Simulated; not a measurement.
# Formation energy of CaC₂

The computed numbers are results of PBE, scalar-relativistic (no spin polarisation) in a plane-wave PAW code at 420 eV, 12×12×12 k-mesh, Gaussian smearing of 0.05 eV. The datasets are the program's generated set soft_2.

This is a trial structure; measured cells of the compound in the Crystallography Open Database are in space group P-1.

Symmetry: I4/mmm, No. 139, tetragonal system. Conventional cell: a = 3.890 Å, b = 3.890 Å, c = 6.392 Å, α = 90.00°, β = 90.00°, γ = 90.00°. Around Ca (site symmetry 4/mmm) lie 10 C at 2.57 to 2.82 Å. Around C (site symmetry 4mm) lie 1 C at 1.26 Å. (Shells end 15 % past the nearest neighbour.)

The elements were computed in their standard states with the same datasets, cutoff and functional. Absolute energies hang on the potentials; compare differences alone.

Energy of the relaxed cell (3 atoms, smearing extrapolated to zero): -2318.708 eV. Elements, in eV/atom: Ca -1816.860, C -250.944.

What is the formation energy?

[-2318.708 − (1 × -1816.860 + 2 × -250.944)] / 3 = 0.01 eV/atom, or 1 kJ per mole of atoms.

The value is for 0 K, without zero-point energy. A positive value means that this structure is unstable even against the elements at this level.

Run time: the PBE single point behind this (3 atoms in its input) took 20 s on 2 threads of Arm Neoverse V2, with a peak memory of 0.51 GiB. Launch command: `dft run input.yaml --threads 2 --pin off --max-ram 2662MiB --backend cpu --events-out ev --progress --plain --runs-dir out`. The host was shared with other jobs. The program was a development build.
